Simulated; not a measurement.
**LuPO4 (zircon): equation of state and elastic constants**

One table from this session's results is given with a row withheld; the runs are named, their logs left out.

Method: DFT PBE, scalar-relativistic, plane waves, PAW.

1 further run of the same task is left out (it didn't finish).

## The structure to begin with

It takes space group I4_1/amd (No. 141, tetragonal). The conventional cell has a = 6.882 Å, b = 6.882 Å, c = 5.997 Å, α = 90.00°, β = 90.00°, γ = 90.00°. Around P (site symmetry -4m2) lie 4 O at 1.56 Å. Around Lu (site symmetry -4m2) lie 8 O at 2.29 to 2.36 Å. Around O (site symmetry m) lie 1 P at 1.56 Å.

Structure file:

```xyz
12
Lattice="-3.4411 3.4411 2.9986 3.4411 -3.4411 2.9986 3.4411 3.4411 -2.9986" Properties=species:S:1:pos:R:3 pbc="T T T"
P     0.0000    0.0000    2.9986
P     3.4411    0.0000    1.4993
Lu    0.0000    3.4411    1.4993
Lu    0.0000    0.0000    0.0000
O     3.4411    2.2310   -0.9777
O     3.4411    1.2101    2.4770
O     3.4411   -1.2101    2.4770
O     0.0000    1.2101    2.0209
O     1.2101    0.0000    3.9763
O     4.6513    0.0000    0.5216
O     2.2310    0.0000    0.5216
O     2.2310    3.4411    0.9777
```

This cell comes from an earlier session at PBE: 11.836 Å³/atom at 0.00 GPa, on a 6×6×6 mesh.

Volume factors to run: 0.980, 1.020, 0.960, 1.040, 1.070, 1.100, 0.945.

Set-up of the first run:

The input, input.yaml:

```yaml
crystal:
  lattice:
    - [-3.4180464402, 3.4180464402, 2.9784788359]
    - [3.4180464402, -3.4180464402, 2.9784788359]
    - [3.4180464402, 3.4180464402, -2.9784788359]
  atoms:
    - { symbol: P, position: [0.5, 0.5, 0.0] }
    - { symbol: P, position: [0.25, 0.75, 0.5] }
    - { symbol: Lu, position: [0.75, 0.25, 0.5] }
    - { symbol: Lu, position: [0.0, 0.0, 0.0] }
    - { symbol: O, position: [0.1611392072, 0.3369697075, 0.8241694997] }
    - { symbol: O, position: [0.5888607928, 0.9130302925, 0.6758305003] }
    - { symbol: O, position: [0.2371997922, 0.9130302925, 0.3241694997] }
    - { symbol: O, position: [0.5128002078, 0.3369697075, 0.1758305003] }
    - { symbol: O, position: [0.6630302925, 0.8388607928, 0.1758305003] }
    - { symbol: O, position: [0.0869697075, 0.7628002078, 0.6758305003] }
    - { symbol: O, position: [0.0869697075, 0.4111392072, 0.3241694997] }
    - { symbol: O, position: [0.6630302925, 0.4871997922, 0.8241694997] }
basis:
  ecutwfc: 420
  ecutrho_ratio: 4
kpoints:
  mp_grid: { grid: [6, 6, 6] }
hamiltonian:
  xc: pbe
scf:
  occupations: { method: gaussian, width: 0.05 }
output:
  forces: true
  stress: true
  eigenvalues: true
relax:
  f_tol: 0.01
  max_steps: 40
  cell: { stress_tol: 0.1, fix: [volume] }
```

Run with:

```
$ dft run input.yaml --threads 4 --pin off --max-ram 8192MiB --backend cpu --events-out ev --progress --plain --runs-dir out
```

Among the steps run: At 0.980 of the relaxed volume; Scaling the volume by 1.020; Scaling the volume by 0.960; At 1.040 of the relaxed volume; At 1.070 of the relaxed volume; Scaling the volume by 1.100; Scaling the volume by 0.945.

One table of the session follows, with a row left open; its other results are not shown here.

It belongs to the step «The fit». 

```
volume (Å³/atom)  energy (meV/atom)  pressure (GPa)  gap (eV)
          11.185              17.31            9.08      6.28
          11.363               8.84            6.26      6.15
          11.599               2.14            2.91      5.98
          11.836               0.00            0.00      5.83
          12.073               1.92           -2.51      5.67
          12.309               7.23           -4.66      5.53
          12.664                  ?               ?         ?
          13.020              38.66           -9.13      5.14
```

Q: Estimate the row for volume (Å³/atom) = 12.664 from the others.

Worked estimate for «energy (meV/atom)». A straight line through the neighbours (12.309, 7.23) and (13.020, 38.66) gives 7.23 + (38.66 − 7.23) × (12.664 − 12.309) / (13.020 − 12.309) = 22.92; a parabola fitted to 3 rows on both sides gives 20.03.

**Answer.** energy (meV/atom): 20.46; pressure (GPa): -7.23; gap (eV): 5.33. In «energy (meV/atom)» the line misses by +2.46 and the parabola by -0.43.

Wall time of the runs with 12 atoms in the input, where recorded: PBE fixed-volume relaxation (7 runs), 23 to 41 s each; PBE single point, 31 s; PBE elastic-constant run, 7.9 min. They ran on 4 threads of Arm Neoverse V2. Each time covers all that its run computed. The hosts were shared, and the program was a development build.
